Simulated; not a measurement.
SnCl2 built on the CdI2 prototype, relaxed with r2SCAN+rVV10, was run under altered settings. All numbers are computed, without spin polarisation but where a row says otherwise.

```yaml
crystal:
  lattice:
    - [4.23027, 0.00000, 0.00000]
    - [-2.11514, 3.66353, 0.00000]
    - [0.00000, 0.00000, 5.73427]
  atoms:
    - { symbol: Sn, position: [0.00000, 0.00000, 0.00000] }
    - { symbol: Cl, position: [0.33333, 0.66667, 0.25955] }
    - { symbol: Cl, position: [0.66667, 0.33333, 0.74045] }
```

The base run's other keys:
```yaml
kpoints:
  mp_grid: { grid: [6, 6, 2] }
hamiltonian:
  xc: hse06
scf:
  occupations: { method: fixed }
  n_extra_bands: 4
```

It takes 12 iterations with 1717 plane waves at 420 eV and 14 k points, and leaves a mean stress of +1.07 GPa. The gap over this mesh is 2.852 eV.

Outcomes, with energy and stress as changes against the base:
```
                                  setting    outcome  ΔF (meV/atom)  Δ mean stress (GPa)  gap on the mesh (eV)  iterations
 PBE hybrid, exx coeff 0.4, omega 0.5 1/Å  converged              –                 -0.1                 2.613          13
PBE hybrid, exx coeff -0.2, omega 0.3 1/Å    refused              –                    –                     –           –
                     hamiltonian.xc: hiss    refused              –                    –                     –           –
PBE hybrid, exx coeff 0.15, omega 0.3 1/Å  converged              –                 +0.3                 2.407          13
       scf.occupations: fermi_dirac 0.001  converged            0.0                  0.0                 2.852          12
                    scf.mixing.beta: -0.3    refused              –                    –                     –           –
```
A dash marks a value that wasn't obtained or can't be compared. Stress is positive in compression. The base's mesh is coarse for a hybrid, so its own values aren't converged.

- PBE hybrid, exx coeff 0.4, omega 0.5 1/Å. That is 40 % exact exchange, screened with ω = 0.5 1/Å, against HSE06's 25 % screened at 0.208 1/Å. The mean stress moves by -0.1 GPa and the gap on the mesh by -0.239 eV (to 2.613). Totals of different functionals aren't comparable.
- PBE hybrid, exx coeff -0.2, omega 0.3 1/Å. The input is refused before any iteration. Error: invalid value for `hamiltonian.xc.exx.coeff`: must be finite and in (0, 1]; got -0.2
- hamiltonian.xc: hiss. The input is refused before any iteration. Error: inconsistent input (scf.exx.singularity, hamiltonian.xc): left to auto with a screened hybrid — auto would keep the own limit of the kernel of several ranges that all end (none), and with it the interaction's periodic images, which move energies and levels by what the mesh and the cell leave; type `singularity […]
- PBE hybrid, exx coeff 0.15, omega 0.3 1/Å. That is 15 % exact exchange, screened with ω = 0.3 1/Å, against HSE06's 25 % screened at 0.208 1/Å. The mean stress moves by +0.3 GPa and the gap on the mesh by -0.445 eV (to 2.407). Totals of different functionals aren't comparable.
- scf.mixing.beta: -0.3. The input is refused before any iteration. Error: invalid value for `scf.mixing.beta`: must be finite and in (0, 1]; got -0.3

Within 1 meV an atom, 0.1 GPa and 0.005 eV of the base stay: scf.occupations: fermi_dirac 0.001.

Spin-orbit coupling is left out, which matters wherever the heavy atoms make up the band edges.

The stress of a hybrid is loosely converged in these runs.

The meshes of the hybrids are coarse, so their gaps aren't converged to the digits shown.
